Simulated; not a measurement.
Energy, volume and coordination in SiF

All numbers below come from DFT PBE, scalar-relativistic, plane waves, PAW. Settings: cutoff 420 eV, Γ-centred meshes spaced at most about 0.3 Å⁻¹, and about 0.25 Å⁻¹ or finer for metals (2π included), Gaussian smearing. No spin polarisation.

All energies are static (0 K, no zero-point motion). Rows are sorted by volume; energies count from the lowest form computed. Coordination counts F atoms around Si (those within 1.25 times the shortest such distance or 1.15 times the sum of covalent radii; the shortest distance is added where it is long for a bond). The table shows 5 of 10 forms computed.

| row | form | source | atoms | coordination | V (Å³/atom) | gap on mesh (eV) | ΔE (meV/atom) |
| --- | --- | --- | --- | --- | --- | --- | --- |
| 1 | P-6m2 | invented | 2 | Si 6 from 2.5 Å | 12.2 | 0 | 438 |
| 2 | P6_3/mmc | invented | 8 | Si 7 from 2.4 Å | 14.1 | 0 | ? |
| 3 | Pm-3m | invented | 6 | Si 4 from 2.3 Å | 15.3 | 0 | 561 |
| 4 | P2_13 | invented | 8 | Si 1 | 16.0 | 0 | 173 |
| 5 | Pmma | invented | 4 | Si 2 | 17.2 | 0 | 0 |

The cell of row 2:

```
Si F
1.0
     4.02776    0.00000    0.00000
    -2.01388    3.48814    0.00000
     0.00000    0.00000    8.05562
Si F
4 4
Direct
  0.66667 0.33333 0.09537
  0.66667 0.33333 0.40463
  0.33333 0.66667 0.59537
  0.33333 0.66667 0.90463
  0.00000 0.00000 0.00000
  0.33333 0.66667 0.25000
  0.00000 0.00000 0.50000
  0.66667 0.33333 0.75000
```

Question: Estimate the missing energy, and say where the row ranks.

Answer: 0.63 eV/atom, which puts it above row 3, the highest in the table. Counting F atoms around Si, row 2 has Si 7 from 2.4 Å and the lowest form (row 5) has Si 2. Row 2 holds Si–Si pairs (shortest 2.49 Å); the lowest form (row 5) holds Si–Si nets (shortest 2.44 Å).

An observed structure of this formula, if there is one, may be missing.

No dispersion correction is applied, so the spacing and binding between layers, chains or molecules are poorly described (Pmma, P2_13), and this can change margins and order among such cells. In P-6m2, Pm-3m an odd number of electrons in the primitive cell allows no gap without spin; a larger cell or a magnetic state could open one. Cells relaxed within their symmetry can be saddle points. Some types were kept out of the candidates beforehand, so the set may lack a known form.
